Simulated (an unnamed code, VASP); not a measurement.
# Two plane-wave programs on ZnS

```
CELL_PARAMETERS angstrom
3.13217 0.00000 0.00000
0.00000 3.13217 0.00000
0.00000 0.00000 3.13217
ATOMIC_POSITIONS crystal
S 0.00000 0.00000 0.00000
Zn 0.50000 0.50000 0.50000
```

Alike in both runs: functional PBEsol; k mesh 10 × 10 × 10; occupations gaussian, width 0.0101 eV; no spin polarisation.

The unnamed code relaxed the structure, and its values are those at the end. VASP's run is a single point on that final structure, the one shown.

|  | VASP | unnamed code |
| --- | --- | --- |
| version | VASP 6.6.1 | unnamed code |
| potentials or method | VASP PAW PBE potentials, release 64 (S, Zn) | PAW plane waves |
| plane-wave cutoff (eV) | 520 | 420 |
| valence electrons in the cell | 18 | 18 |

The unnamed code gave:

```
pressure (GPa) : 0.0
```

Question: What did VASP give for the same quantities?

Answer: Pressure (GPa): 0.2.

Caveats: the PAW data sets were made with another functional, which shifts forces and pressure a little (VASP).

How long it took:

|  | unnamed code | VASP |
| --- | --- | --- |
| wall time | 8.1 s | not given |
| run on | 2 threads | 1 core |
| processor | Intel Xeon 6975P-C (Granite Rapids) | Intel Xeon Platinum 8375C (Ice Lake) |
| launch command | `dft run input.yaml --threads 2 --pin off --max-ram 3584MiB --backend cpu --events-out ev --progress --plain --runs-dir out` | `mpirun -np 1 vasp_std > vasp.out` |

Each time is that of a single run on a shared host, so it is rough. The unnamed code's time covers its whole relaxation, of 5 steps. The unnamed code was a development build. These times show the scale of the cost.
